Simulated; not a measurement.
Computed with DFT PBE, scalar-relativistic, plane waves, PAW. All cells share a 420 eV cutoff and Γ-centred k meshes spaced about 0.3 Å⁻¹ or finer (0.25 for metals, 2π included). Collinear spin in cells that started with moments and kept them past the coarse steps, no spin elsewhere.

Temperature and zero-point effects are left out. All come from trial cells, and lower structures may exist.

Question: Order these relaxed structures of TaO₄ by energy, lowest first, with the energy over the lowest of them.
A.

Space group P2_1/m (No. 11). a = 3.719 Å, b = 4.882 Å, c = 8.757 Å, α = 90.00°, β = 98.58°, γ = 90.00°
```json
{"atom": "Ta", "site": "2e", "symmetry": "m", "x": "0.0589", "y": "0.7500", "z": "0.1671"}
{"atom": "O", "site": "4f", "symmetry": "1", "x": "0.8866", "y": "0.6163", "z": "0.6808"}
{"atom": "O", "site": "2e", "symmetry": "m", "x": "0.5798", "y": "0.7500", "z": "0.2263"}
{"atom": "O", "site": "2a", "symmetry": "-1", "x": "0.0000", "y": "0.0000", "z": "0.0000"}
```

B.

Space group P6/mmm (No. 191). a = 4.208 Å, b = 4.208 Å, c = 3.891 Å, α = 90.00°, β = 90.00°, γ = 120.00°
```json
{"atom": "Ta", "site": "1b", "symmetry": "6/mmm", "x": "0.0000", "y": "0.0000", "z": "0.5000"}
{"atom": "O", "site": "3g", "symmetry": "mmm", "x": "0.5000", "y": "0.0000", "z": "0.5000"}
{"atom": "O", "site": "1a", "symmetry": "6/mmm", "x": "0.0000", "y": "0.0000", "z": "0.0000"}
```

Answer: A (0 meV/atom), B (343 meV/atom). Forms: A P2_1/m, moments up to 0.3 μB; B P6/mmm, no spin. Counting O atoms around Ta (those within 1.25 times the shortest such distance or 1.15 times the sum of covalent radii; a plus sign parts nearer from farther groups): A has Ta 4+2; B has Ta 8. A holds O–O pairs (shortest 1.31 Å, as in superoxide); in B the shortest O–O distance is 2.10 Å.

No dispersion correction is applied, so the spacing and binding between layers, chains or molecules are poorly described (P2_1/m), and this can change margins and order among such cells. These runs have no spin–orbit coupling, which can matter for Ta. In P6/mmm an odd number of electrons in the primitive cell allows no gap without spin; a larger cell or a magnetic state could open one. Another magnetic order may lie lower. Cells relaxed within their symmetry can be saddle points. Some structure types and database cells were kept out of the candidates from the start, so a known form may be missing.

Cost: 4 of the runs behind this (inputs of 5 to 10 atoms; 1 unconverged or failed) lasted 22 s to 3.6 min of wall time each, on 1 to 4 threads of Arm Neoverse V1. Launch command of the longest: `dft run input.yaml --threads 4 --pin off --max-ram 10240MiB --backend cpu --events-out ev --progress --plain --runs-dir out`. The hosts were shared, so the times are rough. The program was a development build.
